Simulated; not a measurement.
Two states of CoGeAsF

```
CELL_PARAMETERS angstrom
3.74873 -0.07967 0.00785
-0.07967 3.73822 -0.01750
0.01638 -0.03649 7.89125
ATOMIC_POSITIONS crystal
Ge 0.22968 0.22329 0.13428
Ge 0.75423 0.73814 0.86148
Co 0.76335 0.24793 0.50819
Co 0.23288 0.75463 0.48580
As 0.25389 0.21914 0.65063
As 0.73211 0.71879 0.33574
F 0.74452 0.26052 0.98324
F 0.24383 0.70115 0.99205
```

Single point with PBE, with U_eff = 2.81 eV on Co d (all-electron-ortho-atomic projectors). Cutoff 420 eV, PAW datasets, 5×5×3 (shifted by 0.5, 0.5, 0.5 steps) k mesh, fermi-dirac filling (width 0.0109 eV).

State A: no moments (no spin polarisation). State B: Co3 up, Co4 up (collinear spin).

Question: Compare the two self-consistent states.

Answer: State B is lower by 16.2 meV an atom at zero smearing.

```json
{"state": "A", "free energy (meV/atom)": "16.1", "largest moment in a small sphere (μB)": "0.00", "net moment (μB/cell)": "0.00", "gap on mesh (eV)": "metal", "pressure (GPa)": "18.5", "largest force (eV/Å)": "3.41"}
{"state": "B", "free energy (meV/atom)": "0.0", "largest moment in a small sphere (μB)": "0.49", "net moment (μB/cell)": "0.88", "gap on mesh (eV)": "metal", "pressure (GPa)": "19.0", "largest force (eV/Å)": "3.50"}
```

Origin: a cell with some sites substituted, so it need not be a known compound. Caveats: another magnetic order, which this cell may not hold, can open a gap; the k mesh is coarse if the cell is a metal; atoms or cell far from equilibrium.

Time and hardware: of two timed runs behind this (inputs of 8 atoms), the shorter took 2.5 min of wall time and the longer 3.9 min, on one thread (processor not recorded). The program was a development build.
